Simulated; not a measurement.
# NiPdF6: from the start to rest, part 2 of 2

The start is NiPdF6, a borrowed structure type, volume estimated. Where does it settle when we relax cell and atoms at 20 GPa, and what is it like there?

DFT, LDA, collinear spin, plane waves, PAW. Relaxing cell and atoms at 20 GPa. Earlier steps stand in the parts before.

### Step 5. Who holds the electrons, and the spin

By element, from the tables in the log (a charge is positive for electrons lost): Löwdin charges also hold the electrons that the projection spills.

| element | atoms | Bader charge (e) | Bader volume (Å³) | Löwdin charge (e) | Bader moment, size (μB) |
| --- | --- | --- | --- | --- | --- |
| F | 6 | -0.53 | 9.4 | -0.49 | 0.07 |
| Ni | 1 | +1.49 | 7.0 | +1.30 | 1.44 |
| Pd | 1 | +1.72 | 10.0 | +2.00 | 0.09 |

The Löwdin projection spills 0.5 % of the electrons and depends on the orbitals chosen; where it disagrees with Bader's partition, neither is an observable.

The main site moments: Ni7 up.

### Step 6. Real-space fields

Maps in the plane spanned by a and b at height 0.254 along c (axes of the input's cell), one cell: a runs left to right (14 points from zero), b bottom to top (14 points), 60° apart. Near the nuclei they are pseudo-fields.

Valence density. Ten steps from '0' (0.08 e/Å³) to '9' (13.70 e/Å³), finer at the low end (step k begins (100^(k/10) - 1)/99 of the way up):
```
43211356631124
76420013320136
99731000100026
89952000110014
57863101333102
13543112466420
01222112489851
00001112379973
10001111247874
21012321113554
21124653101232
22235886310011
22224899620001
22223689730012
```

ELF. Values, 14 rows by 14 columns:
```
0.69 0.44 0.15 0.09 0.10 0.47 0.79 0.83 0.84 0.71 0.10 0.06 0.53 0.71
0.77 0.77 0.66 0.20 0.05 0.08 0.34 0.62 0.69 0.52 0.08 0.07 0.68 0.82
0.67 0.52 0.76 0.64 0.15 0.03 0.03 0.05 0.07 0.06 0.03 0.04 0.63 0.84
0.79 0.49 0.66 0.78 0.43 0.06 0.03 0.06 0.09 0.09 0.05 0.02 0.25 0.81
0.80 0.79 0.77 0.80 0.53 0.10 0.05 0.26 0.60 0.72 0.67 0.29 0.03 0.37
0.31 0.70 0.77 0.72 0.38 0.11 0.07 0.33 0.75 0.81 0.84 0.82 0.38 0.03
0.03 0.14 0.31 0.29 0.15 0.10 0.09 0.20 0.76 0.76 0.62 0.79 0.81 0.29
0.12 0.02 0.04 0.06 0.07 0.10 0.13 0.11 0.57 0.80 0.52 0.51 0.80 0.67
0.23 0.04 0.03 0.08 0.11 0.10 0.10 0.09 0.18 0.72 0.78 0.67 0.76 0.71
0.19 0.06 0.07 0.27 0.51 0.49 0.26 0.10 0.07 0.24 0.66 0.76 0.75 0.59
0.13 0.11 0.10 0.40 0.74 0.80 0.80 0.55 0.14 0.05 0.15 0.35 0.39 0.24
0.16 0.21 0.13 0.33 0.76 0.70 0.69 0.80 0.63 0.12 0.03 0.05 0.09 0.11
0.14 0.27 0.20 0.16 0.70 0.71 0.41 0.66 0.80 0.47 0.04 0.02 0.05 0.08
0.16 0.14 0.17 0.12 0.35 0.78 0.71 0.70 0.82 0.69 0.08 0.04 0.18 0.23
```

Atoms within 0.2 Å of the plane, in fractions of a and b: F at (0.74, 0.44), F at (0.06, 0.74), F at (0.44, 0.06).

Along short contacts, where the density is least:

| contact | length (Å) | minimum at (fraction) | density (e/Å³) | ELF |
| --- | --- | --- | --- | --- |
| F1–Ni7 | 1.845 | deep in a PAW sphere | – | – |

```
fraction  F1–Ni7
     0.2    6.63
     0.3    2.75
     0.4    1.15
     0.5   0.742
     0.6    1.34
     0.7    4.78
     0.8    17.6
```

(Smooth valence density in e/Å³ at fractions of each contact.)

### Step 7. Results

The summary covers parts 1 to 2.

| quantity | value |
| --- | --- |
| moves | 10 |
| largest move | 0.26 Å (F) |
| space group (0.01 Å), before / after | R-3 / R-3 |
| cell | a = 4.457 Å, b = 4.457 Å, c = 4.975 Å, α = 116.61°, β = 116.61°, γ = 60.00° |
| volume | 9.16 Å³/atom (-18.1 %) |
| pressure at the end | 19.99 GPa |
| gap (mesh) | 0.69 eV, between the spins |
| least direct gap | 0.89 eV |
| Bader charges | F -0.53, Ni +1.49, Pd +1.72 e |
| net moment | 1.97 μB per cell |
| largest moment | 1.44 μB on Ni (Bader basin) |

**Reading.** The volume shrank by 18.1 %, and the largest move of an atom is 0.26 Å apart from the change of the cell. With 6 symmetry operations imposed, the end may be a saddle point towards distortions that break them. There is a gap of 0.69 eV, with the least direct gap at 0.89 eV; within 0.7 eV of the edges the states project mainly on Ni d (64 %) and F p (27 %) below and Pd d (41 %), F p (38 %) and Ni d (16 %) above. By Bader's partition Pd gives up most (+1.72 e) and F takes most (-0.53 e). The one magnetic atom, Ni, carries 1.44 μB, and a cell this small cannot hold opposed moments.

Keep in mind: one start, so the state may not be the lowest; gaps of Fe, Co and Ni magnets can come out low on these datasets.

Cost: the run behind this (8 atoms in its input) took 74 s on 2 threads of Intel Xeon Platinum 8559C (Emerald Rapids), with a peak memory of 0.52 GiB. Command: `dft run input.yaml --threads 2 --pin off --max-ram 4096MiB --backend cpu --events-out ev --progress --plain --runs-dir out`. The host was shared, and the program was a development build.
